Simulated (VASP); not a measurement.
Set up this calculation in VASP 6.6.1, as the native input.

* Task: work function
* Functional: PBE
* Dispersion: D3(BJ)
* Potentials or basis: VASP PAW PBE potentials, release 64 (Mg, Ge_d)
* Cutoff: 520 eV
* k mesh: 7 × 7 × 1
* Occupations: gaussian, width 0.03 eV
* Spin: no spin polarisation
* Dipole correction: yes
* Further INCAR settings: ALGO = Fast; EDIFF = 1e-07

The structure of Mg2Ge lies in POSCAR:

```
Mg2Ge                                   
1.0
    4.4686037300      0.0000000000      0.0000000000
   -2.2343018700      3.8699243300      0.0000000000
    0.0000000000      0.0000000000     30.4186534000
  Mg              Ge            
    10     5
Direct
     0.0000000000000000    0.0000000000000000    0.2346945004521073
     0.3333330000000032    0.6666669999999968    0.2903331548350762
     0.6666669999999968    0.3333330000000032    0.3488991526827686
     0.0000000000000000    0.0000000000000000    0.4097545510441558
     0.3333330000000032    0.6666669999999968    0.4699586592661413
     0.6666669999999968    0.3333330000000032    0.5300413407338589
     0.0000000000000000    1.0000000000000000    0.5902487089558440
     0.3333330000000032    0.6666669999999968    0.6511008473172313
     0.6666669999999968    0.3333330000000032    0.7096701051649237
     0.0000000000000000    0.0000000000000000    0.7653054995478927
     0.6666669999999968    0.3333330000000032    0.2567318749564214
     0.3333330000000032    0.6666669999999968    0.3798959567348907
     0.0000000000000000    0.0000000000000000    0.5000016299999999
     0.6666669999999968    0.3333330000000032    0.6201040432651094
     0.3333330000000032    0.6666669999999968    0.7432681250435784
```

The cell was built by a generator and needn't be a form met in nature.

These files were run (other wordings do the same):

INCAR

```
PREC     = Accurate       # precision mode
ENCUT    = 520            # plane-wave cutoff, eV
EDIFF    = 1E-7           # SCF threshold, eV
ISMEAR   = 0              # smearing method
SIGMA    = 0.03           # smearing width, eV
LREAL    = False          # projectors in reciprocal space
LASPH    = True           # aspherical terms in the spheres
NELM     = 60             # most SCF steps
ALGO     = Fast           # electronic algorithm
ISIF     = 2              # what is computed and relaxed
LWAVE    = False          # write WAVECAR
LCHARG   = True           # write CHGCAR
LDIPOL   = True         
IDIPOL   = 3            
DIPOL    = 0.5 0.5 0.500
GGA      = PE             # functional
IVDW     = 12             # dispersion correction
LVHAR    = True         
LVACPOTAV= True         
KPAR     = 4
```

KPOINTS

```
regular mesh
0
Gamma
  7 7 1
```

Potentials or basis: VASP PAW PBE potentials, release 64 (Mg, Ge_d).

Command:

```bash
$ cat potpaw_PBE.64/Mg/POTCAR potpaw_PBE.64/Ge_d/POTCAR > POTCAR
$ mpirun -np 4 vasp_std > vasp.out
```

Results of the run:

```
Largest force                          : 0.010 eV/Å
Band gap on the k mesh                 : 0.44 eV, indirect (least direct gap 0.92 eV)
Dispersion energy per atom             : -0.270 eV
Ionisation potential of the upper face : 3.20 eV
```

It took 2.7 min on 4 MPI ranks on Intel(R) Xeon(R) Platinum 8559C (Emerald Rapids), on a shared host, peak memory 0.74 GiB a rank.
